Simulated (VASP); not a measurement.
Crystal: CrI2.

```
CELL_PARAMETERS angstrom
3.59514 3.59514 7.19028
3.59514 -3.59514 0.00000
3.59514 3.59514 0.00000
ATOMIC_POSITIONS crystal
Cr 0.00000 0.00000 0.00000
Cr 0.50000 0.50000 0.00000
I 0.25000 0.00000 0.25000
I 0.75000 0.50000 0.25000
I 0.75000 0.00000 0.75000
I 0.25000 0.50000 0.75000
```

Measurements of this composition are mostly on another form, of space group No. 36.

Base run:

```yaml
Program: VASP 6.6.1
Functional: PBEsol
Potentials_or_basis: VASP PAW PBE potentials, release 64 (Cr_pv, I)
Cutoff: 520 eV
k_mesh: 5 × 5 × 5
Occupations: gaussian, width 0.05 eV
Spin: collinear spin, antiferromagnetic start
Starting_moments: "[3.0, -3.0, 0.0, 0.0, 0.0, 0.0] μB"
Hubbard_terms: Cr d U = 7 eV
```

Its results: band gap on the k mesh none (metal or under the smearing width); pressure 1.4 GPa; net moment 0.00 μB per cell; site moments Cr +4.31, -4.31; I +0.00 μB.

Question: The run is repeated on the same cell with these changes: functional from PBEsol to PBE; further incar settings from ALGO = Normal; EDIFF = 1e-06; NBANDS = 39 to ALGO = Normal; EDIFF = 1e-06. What comes out?

Answer: Band gap on the k mesh none (metal or under the smearing width); pressure 3.8 GPa; net moment 0.00 μB per cell; site moments Cr +4.32, -4.32; I +0.00 μB.

Caveats: the PAW data sets were made with another functional, which shifts forces and pressure a little (some runs).

Wall time of the runs with 6 atoms in the input: PBE+U single point, 5.8 min on one MPI rank of Intel Xeon Platinum 8259CL (Skylake/Cascade Lake); PBEsol+U single point, 7.9 min on one MPI rank of AMD EPYC 7R43 (Zen 3). Launch command: `mpirun -np 1 vasp_std > vasp.out`. This isn't a like-for-like benchmark. The hosts were shared with other jobs, which can slow a run.
